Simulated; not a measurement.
Theory: DFT PBE, scalar-relativistic, plane waves, PAW. Each cell gets a short relaxation within its symmetry: 420 eV, a coarse mesh through Γ, smearing of 0.2 eV, at most 16 steps to 0.08 eV/Å and 0.8 GPa. No spin polarisation. Energies are free energies per atom, good to about 0.1 eV/atom between metallic cells, end volumes are rough, and groups of ends are read at 0.1 Å.

Two trial cells of GaSe₄, not yet relaxed:

A.

```xyz
10
Lattice="5.9047 0.0000 0.0000 0.0000 5.9047 0.0000 0.0000 0.0000 7.6081" Properties=species:S:1:pos:R:3 pbc="T T T"
Ga    0.0000    0.0000    0.0000
Ga    2.9523    2.9523    0.0000
Se    2.9523    0.0000    2.8336
Se    0.0000    2.9523    4.7745
Se    1.4762    4.4285    0.0000
Se    4.4285    1.4762    0.0000
Se    4.4285    4.4285    0.0000
Se    1.4762    1.4762    0.0000
Se    2.9523    0.0000    5.8479
Se    0.0000    2.9523    1.7602
```

B.

```xyz
10
Lattice="5.9384 0.0000 0.0000 -2.9692 5.1428 0.0000 0.0000 0.0000 10.0974" Properties=species:S:1:pos:R:3 pbc="T T T"
Ga    0.0000    0.0000    2.5244
Ga    0.0000    0.0000    7.5731
Se    2.9692    0.3512    2.5244
Se    4.1496    2.3958    2.5244
Se    1.7887    2.3958    2.5244
Se    0.0000    4.7916    7.5731
Se   -1.1805    2.7470    7.5731
Se    1.1805    2.7470    7.5731
Se    0.0000    0.0000    0.0000
Se    0.0000    0.0000    5.0487
```

Question: Which is lower as given, and which after relaxing?

Answer: As given, B is lower by 1.01 eV/atom. Relaxed, A is lower by 0.33 eV/atom, so the order turns round. A goes from P4/nmm at 26.5 Å³/atom to P4/nmm at 35.9 Å³/atom and gains 1.39 eV/atom. B goes from P6_3/mmc at 30.8 Å³/atom to P6_3/mmc at 33.5 Å³/atom and gains 0.05 eV/atom. The closest pair in A goes from Ga–Se at 2.09 Å to Se–Se at 2.23 Å. The closest pair in B goes from Se–Se at 2.36 Å to Se–Se at 2.45 Å. At the end: counting Se atoms around Ga (those within 1.25 times the shortest such distance or 1.15 times the sum of covalent radii), A has Ga 4 and B has Ga 2. A holds Se–Se pairs (shortest 2.23 Å); B holds Se–Se units of three or more atoms (shortest 2.45 Å). The lowest end among all the guesses of this search lies 0.23 eV/atom under the better of the two.

Weakly bound directions are ill-defined at this level, which has no dispersion term (P4/nmm, P6_3/mmc), and this can change margins and order among such cells.

Cost: of two of the runs behind this (PBE cell relaxation; inputs of 10 atoms), the shorter took 37 s of wall time and the longer 2.5 min, on one thread of Intel Xeon at 2.7 GHz. Launch command: `dft run input.yaml --threads 1 --pin off --max-ram 2560MiB --backend cpu --events-out ev --progress --plain --runs-dir out`. The hosts were shared, and the program was a development build.
